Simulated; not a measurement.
Input

```yaml
crystal:
  lattice:
    - [-2.0768487241, 2.0768487241, 2.0768487241]
    - [2.0768487241, -2.0768487241, 2.0768487241]
    - [2.0768487241, 2.0768487241, -2.0768487241]
  atoms:
    - { symbol: "Y", position: [0.0, 0.0, 0.0] }
hamiltonian:
  xc: rpbe
  pseudopotentials:
    kind: paw
    paw:
      "Y": "pseudopotentials/Y.paw"
basis:
  ecutwfc: 420
  fft_grid_basis: typed
kpoints:
  mp_grid: { grid: [12, 12, 12], shift: [0, 0, 0] }
magnetization:
  spin_polarized: false
scf:
  occupations: { method: fermi_dirac, width: 0.1 }
  lower_state_search: "off"
output:
  stress: true
```

Terminal output

```
Engine: dft, aarch64-unknown-linux-gnu
Pseudopotentials: kind: paw
Pseudopotential: Y, paw, valence charge 11, recommended cutoff 420 eV (normal) 
Functional definition: RPBE
  parameter kappa = 0.804
  parameter beta = 0.06672455060314922
  exchange = rpbe_x(kappa = kappa, mu = beta*pi^2/3)
  correlation = pbe_c(beta = beta)
Crystal: 1 atoms, lattice volume = 35.832 Å³
Basis set: ecut = 420 eV, 683 PW (Γ)
Bands: 10, of which v1, the nominal top of the filled ones, is band 6 counted from 1 (5 counted from 0)
Symmetry: 48 space group operations
Space group: Im-3m (ITA 229), of the structure as read, at distance tolerance 3.3e-5 Å
k-points: 72 of 1728
Non-local potential: Y, projectors of the file, l = 0: 3, l = 1: 2, l = 2: 2, l = 3: 1
PAW form: soft (Blöchl's): semilocal exchange-correlation on the pseudo side does not see the compensation charge
PAW frozen core: Y, regenerated for the run's functional, and the local potential with it (the file was generated under x = pbe(κ = 0.804, μ = 0.2195149727645171), c = pbe(β = 0.06672455060314922))
PAW one-centre angular grid: Y, 590 points (default); XC on 64 Gauss nodes
Initial density: superposition of atomic densities (neutral atoms: chi_scale 0, normalization atom), corrected by the library's trained network
Initial wavefunctions: pseudopotential atomic-orbital guess
Functional: x = rpbe, c = pbe(β = 0.06672455060314922)
SCF iter   1: F=—  HF=-3855.381416 eV  |F-HF|=—  |Δ(HF+E_count)|=         —  Δρ=2.54e-3  dr2=1.22e-3  ethr=1.77e-3  ⟨swp⟩=5.0  Hψ=4071  notcnv=0
SCF iter   2: F=—  HF=-3855.382438 eV  |F-HF|=—  |Δ(HF+E_count)|=   1.02e-3  Δρ=1.62e-3  dr2=5.55e-4  ethr=1.11e-5  ⟨swp⟩=2.6  Hψ=1716  notcnv=0
SCF iter   3: F=—  HF=-3855.383075 eV  |F-HF|=—  |Δ(HF+E_count)|=   6.37e-4  Δρ=2.66e-4  dr2=3.11e-5  ethr=5.04e-6  ⟨swp⟩=3.0  Hψ=1176  notcnv=0
SCF iter   4: F=—  HF=-3855.383068 eV  |F-HF|=—  |Δ(HF+E_count)|=   6.74e-6  Δρ=1.25e-4  dr2=3.50e-6  ethr=2.83e-7  ⟨swp⟩=2.3  Hψ=968  notcnv=0
iter 5 did not close the SCF: its close was put off for the readings that it lacked (scf_convergence_deferred on its scf_iter line)
SCF iter   5: F=-3855.383069 eV  HF=-3855.383069 eV  |F-HF|=1.83e-8  |Δ(HF+E_count)|=   1.18e-6  Δρ=1.00e-5  dr2=2.16e-8  ethr=3.18e-8  ⟨swp⟩=2.8  Hψ=1108  notcnv=0
SCF iter   6: F=-3855.383069 eV  HF=-3855.383069 eV  |F-HF|=1.93e-10  |Δ(HF+E_count)|=   2.39e-8  Δρ=2.38e-6  dr2=1.69e-9  ethr=1.96e-10  ⟨swp⟩=2.0  Hψ=2286  notcnv=0
SCF 1 converged in 6 iterations: F = -3855.383069 eV  dr2 = 1.69e-9
SCF converged after 6 iterations
Free energy (F): -3855.383069 eV
Harris-Foulkes:  -3855.383069 eV  (|F-HF|=1.93e-10)
Internal energy: -3855.299031 eV  (E = F + TS)
E sigma→0 (E₀):  -3855.341050 eV
Entropy (-TS):   -0.084038 eV (-84.038 meV/atom)
Fermi energy:    8.607487 eV
--- Per-component energies (eV) ---
  E_band       = -133.453622
  E_kinetic    = 302.947849
  E_local      = -643.837884  (includes V_loc(G=0)·N_el)
  E_nonlocal   = 48.980657
  E_hartree    = 204.208047
  E_xc         = -172.713697
  E_vxc        = -197.629096  (∫ρ·V_xc dr)
  E_paw        = -2831.534999  (= ΣΔE_a)
  E_vpaw       = -52.330420  (= ΣTr[D̂ρ^β])
  E_aug_tail   = 0.000004  (compensation charges beyond the density's cutoff)
  E_ewald      = -763.277096
  E_core_change = -0.071913  (= ΣΔE_core)
  E_smearing   = -0.084038  (= −TS)
  E_closure    = 0.000000  (closes the sum)
  Σ components = -3855.383069   (vs F -3855.383069, Δ=0.00e0)
--- Stress (GPa, compression-positive) ---
       -1.341302       0.000000      -0.000000
        0.000000      -1.341302      -0.000000
        0.000000       0.000000      -1.341302
  P = ⅓ Tr σ = -1.3413 GPa (-13.413 kbar)
```

The RPBE equation of state behind this needed 1.2 s of wall time on 2 threads (processor not recorded). The program was a development build.
